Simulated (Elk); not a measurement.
# A metal with nuclear charge 48.84 (Cd–In)

In a virtual crystal each site holds one averaged atom with a fractional nuclear charge, a model of a random alloy or of doping without local disorder.

Elk 11.2.3 (with local patches), all-electron APW+lo, PBE, scalar-relativistic bands, R·Kmax = 7.5, lmax = 8, energies extrapolated to zero smearing, Fermi–Dirac smearing of 0.082 eV, spheres of 2.60 bohr, meshes bcc 14×14×14, fcc 14×14×14, hcp 13×13×7; all structures at 28.15 Å³/atom, hcp at c/a = 1.62. For eight real non-magnetic metals such differences agreed with a second LAPW code within 2 meV/atom on the same meshes, but the meshes themselves leave up to 10 meV/atom. N(EF) comes from the interpolated density of states. The volume was set, not relaxed.

```tsv
structure	E − E(bcc, no spin) (meV/atom)	N(EF), interpolated DOS (states/eV/atom)
bcc	0.0	?
fcc	-13.5	0.52
hcp	-7.1	?
```

Task: What belongs in the row "bcc", column "N(EF), interpolated DOS (states/eV/atom)"?

Result: 0.46.

Task: Give the missing entry: row "hcp", column "N(EF), interpolated DOS (states/eV/atom)".

Result: 0.43.

Run times: 3 timed runs behind this took 14 to 31 s of wall time each, on one thread of Arm Neoverse V1. Launch command: `OMP_NUM_THREADS=1 elk`. The hosts were shared, so the times are rough.
